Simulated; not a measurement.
All numbers below come from DFT PBE, scalar-relativistic, plane waves, PAW. Several structures of Rb2Ge from a search were relaxed, and the powder pattern of one of them was computed from 10° to 70° in 2θ (λ = 1.5406 Å).

Cu Kα1 powder pattern (kinematic, no thermal factors).
2θ (°) (relative intensity): 12.13 (19), 13.44 (18), 18.00 (2), 19.43 (12), 23.89 (90), 24.10 (58), 24.20 (64), 24.40 (20), 24.90 (41), 27.07 (34), 27.15 (8), 27.25 (31), 27.69 (100), 27.86 (10), 28.65 (52), 31.92 (37), 32.08 (22), 32.23 (15), 32.31 (25), 33.59 (1), 34.42 (42), 34.48 (4), 35.06 (50), 35.85 (47), 37.51 (1), 38.70 (5), 38.91 (4), 39.44 (5), 39.87 (2), 40.06 (6), 41.10 (10), 41.14 (6), 41.84 (3), 42.02 (8), 42.39 (14), 42.45 (33), 42.81 (18), 43.48 (6), 44.31 (2), 44.73 (2), 45.01 (4), 45.03 (6), 45.59 (25), 46.22 (2), 46.42 (1), 46.53 (17), 46.56 (20), 47.09 (2), 48.75 (18), 49.29 (25), 49.41 (16), 49.57 (6), 50.00 (1), 50.06 (1), 50.10 (2), 51.07 (1), 51.08 (11), 51.12 (3), 51.18 (11), 51.37 (13), 51.40 (3), 51.54 (4), 51.77 (1), 52.34 (9), 53.08 (7), 53.57 (2), 53.71 (13), 54.14 (2), 54.28 (7), 54.74 (1), 55.24 (11), 55.99 (11), 56.03 (6), 56.41 (20), 56.74 (24), 57.56 (1), 57.56 (5), 57.64 (10), 57.80 (2), 59.03 (13), 59.33 (3), 59.79 (3), 60.24 (2), 60.41 (2), 60.57 (6), 60.60 (4), 60.62 (2), 60.81 (1), 62.14 (4), 63.58 (3), 64.64 (2), 65.03 (5), 65.49 (2), 65.71 (5), 66.42 (8), 66.60 (14), 66.81 (6), 67.06 (2), 67.18 (3), 67.43 (3), 67.50 (2), 67.61 (7), 67.62 (1), 68.04 (1), 68.77 (11), 68.83 (7), 69.32 (4)

**Question.** Which structure gives it?
A.

```
Rb Ge
1.0
     4.25375    0.00000    0.00000
     0.00000    9.41649    0.00000
     0.00000    0.00000    9.07698
Rb Ge
4 2
Direct
  0.75000 0.24596 0.25291
  0.25000 0.75404 0.74709
  0.25000 0.24596 0.74709
  0.75000 0.75404 0.25291
  0.75000 0.00000 0.92275
  0.25000 0.00000 0.07725
```

B.

```
Rb Ge
1.0
     7.46955    0.00000    0.00000
     0.00000    4.25519    0.00000
    -2.19070    0.00000    9.84582
Rb Ge
4 2
Direct
  0.79251 0.75000 0.17255
  0.20749 0.25000 0.82744
  0.33512 0.25000 0.33402
  0.66488 0.75000 0.66598
  0.09931 0.75000 0.52373
  0.90069 0.25000 0.47627
```

C.

```
Rb Ge
1.0
     2.52413  -17.58238    0.00000
     2.52413   17.58238    0.00000
     0.00000    0.00000    4.20463
Rb Ge
4 2
Cartesian
  2.5241 -2.1816 3.1535
  2.5241 6.8485 3.1535
  2.5241 2.1816 1.0512
  2.5241 -6.8485 1.0512
  2.5241 -16.9008 3.1535
  2.5241 16.9008 1.0512
```

**Answer.** B. Its strongest line, at 2θ = 27.69°, has d = λ/(2 sin θ) = 3.219 Å and is the (0 1 2) reflection of the conventional P2_1/m cell with a = 7.470 Å, b = 4.255 Å, c = 10.087 Å, β = 102.5°. The others have their strongest lines at 25.0° (Cmcm); 29.9° (Pmma). In energy it is the lowest of those shown.

These are computed cells and needn't be stable.

Timing: 3 of the runs behind this (PBE cell relaxation; inputs of 6 atoms) took 47 s to 4.9 min of wall time each, on 1 to 4 threads of Intel Xeon Platinum 8375C (Ice Lake). Launch command of the longest: `dft run input.yaml --threads 1 --pin off --max-ram 2560MiB --backend cpu --events-out ev --progress --plain --runs-dir out`. The hosts were shared, so the times are rough. The program was a development build.
